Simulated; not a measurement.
Consider a crystal of Li2O in space group P4_2/mmc (No. 131), with Li on 4m, 4i and 8n; O on 8p. The guess for Li2O was made by a generator: 4-connected net, bridging atoms on its edges.

Theory: DFT PBE, scalar-relativistic, plane waves, PAW. Cutoff 420 eV, Γ-centred mesh, Gaussian smearing, no spin polarisation.

Formation energies are uncorrected and refer to the elements' standard structures at the same level (O₂ as a molecule).

Question: Give the relaxed lattice parameters and positions.

Answer:

Space group P4_2/mmc (No. 131). a = 8.114 Å, b = 8.114 Å, c = 9.858 Å, α = 90.00°, β = 90.00°, γ = 90.00°
```tsv
atom	site	symmetry	x	y	z
Li	4m	m2m.	0.7683	0.5000	0.0000
Li	4i	2mm.	0.0000	0.5000	0.2079
Li	8n	..2	0.6677	0.6677	0.2500
O	8p	.m.	0.7829	0.5000	0.1808
```

Li on a site of symmetry m2m is surrounded by 2 O at 1.79 Å and 6 Li at 2.78–2.93 Å; Li on a site of symmetry 2mm has 2 O at 1.78 Å and 2 Li at 2.78 Å; Li on a site of symmetry 2 has 2 O at 1.79 Å and 2 Li at 2.72 Å; O is surrounded by 4 Li at 1.78–1.79 Å. Another local minimum with the same sites may exist.

Question: And its energy and gap?

Answer: The energy over the elements is −1.586 eV/atom and the gap on the 4×4×4 mesh of the 24-atom cell is 2.73 eV. It lies below the elements, which doesn't yet make it stable against other compounds or structures.

The last run used Gaussian smearing of 0.02 eV. Kohn–Sham gaps at this level usually fall short of measured ones. A structure relaxed within its symmetry needn't be a true minimum.

Wall-clock times with 24 atoms in the input, where recorded: PBE single point, 5.5 s; PBE cell relaxation (2 runs), 33 s to 2.1 min each. They ran on one thread of AMD EPYC 9R45 (Zen 5). Launch command: `dft run input.yaml --threads 1 --pin off --max-ram 2560MiB --backend cpu --events-out ev --progress --plain --runs-dir out`. The times give a sense of scale, and aren't a controlled comparison. The hosts were shared, and the program was a development build.
